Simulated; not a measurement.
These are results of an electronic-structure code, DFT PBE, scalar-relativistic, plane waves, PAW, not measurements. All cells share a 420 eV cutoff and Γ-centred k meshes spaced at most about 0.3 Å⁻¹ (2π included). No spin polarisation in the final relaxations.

Temperature and zero-point effects are left out.

Two relaxed structures of AlB3As4:

1. Space group Pmm2 (No. 25), orthorhombic, a = 3.532 Å, b = 7.170 Å, c = 5.082 Å. Al is surrounded by 4 As at 2.37–2.41 Å; B on a site of symmetry m has 4 As at 2.13–2.15 Å; B on a site of symmetry mm2 has 4 As at 2.08–2.14 Å; As on a site of symmetry mm2 has 2 B at 2.14 Å and 2 Al at 2.37 Å; around As on a site of symmetry m lie 3 B at 2.08–2.13 Å and 1 Al at 2.41 Å; 1 more site not described.

2. Space group P-4m2 (No. 115), tetragonal, a = 3.529 Å, c = 10.312 Å. Al is surrounded by 4 As at 2.40 Å; B on a site of symmetry -4m2 is surrounded by 4 As at 2.12 Å; B on a site of symmetry 2mm has 4 As at 2.12 Å; As on its first site has 4 B at 2.12 Å; As on its second site has 2 B at 2.12 Å and 2 Al at 2.40 Å.

Problem. Which is lower in energy, and by how much?

Solution. Cell 2 is lower, by 8 meV/atom. Cell 1 has Al and B ordered on zinc blende sites, space group Pmm2 (No. 25), 16.1 Å³/atom and a gap of 0.49 eV on its mesh; cell 2 has Al and B ordered on zinc blende sites, space group P-4m2 (No. 115), 16.1 Å³/atom and a gap of 0.60 eV. Both come from invented guesses.

Kohn–Sham gaps at this level usually fall short of measured ones. Cells relaxed within their symmetry can be saddle points.

Time and hardware: of two of the runs behind this (PBE cell relaxation; inputs of 8 atoms), the shorter needed 50 s of wall time and the longer 90 s, on one thread of AMD EPYC 9R45 (Zen 5). Launch command: `dft run input.yaml --threads 1 --pin off --max-ram 2560MiB --backend cpu --events-out ev --progress --plain --runs-dir out`. The hosts were shared with other jobs. The program was a development build.
